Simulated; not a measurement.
# TaSe2: reading a single point

```
CELL_PARAMETERS angstrom
1.75039 3.03176 0.00000
-1.75039 3.03176 0.00000
0.00000 0.00000 19.07796
ATOMIC_POSITIONS crystal
Se 0.00000 0.00000 0.16480
Se 0.00000 0.00000 0.33520
Se 0.00000 0.00000 0.66480
Se 0.00000 0.00000 0.83520
Ta 0.66670 0.66660 0.25000
Ta 0.33330 0.33340 0.75000
```

Level: PBEsol, no spin polarisation; 420 eV; 11×11×2 Γ-centred mesh; fermi-dirac occupations (width 0.1 eV); the program, fixed geometry.

**Forces.** The largest is on Se1 (and as large on other atoms): 0.27 eV/Å, components (0.00, 0.00, -0.27). It makes 129° with the line to a nearest neighbour, Ta5 at 2.59 Å.
**Stress.** The pressure is -1.3 GPa (compression positive), so with the atoms held at these fractions the cell would first shrink. The principal stresses -2.6, -2.6, 1.4 GPa differ, so its shape would change too.
**Contacts.** Se–Ta at 2.59 Å: least valence density 0.48 e/Å³ and ELF 0.42 there. These are pseudo-fields; inside the PAW spheres they differ from the all-electron ones.
**Charges.** Bader charges in e: Ta +1.52, Se -0.76. In the mean Ta gives up most and Se takes most.
**Electronic structure.** It is a metal, with about 5.1 states/eV a cell as the mean within 0.25 eV of the Fermi level, mostly Ta d (75 %) and Se p (19 %).

Origin: a known structure type with other elements, at an estimated volume, so it need not be a known compound. Caveats: the exchange-correlation potential is rough where the density is thin; many states at the Fermi level without spin polarisation, so a magnetic state may lie lower.

Run time: the run behind this (6 atoms in its input) took 57 s on one thread (processor not recorded). The program was a development build.
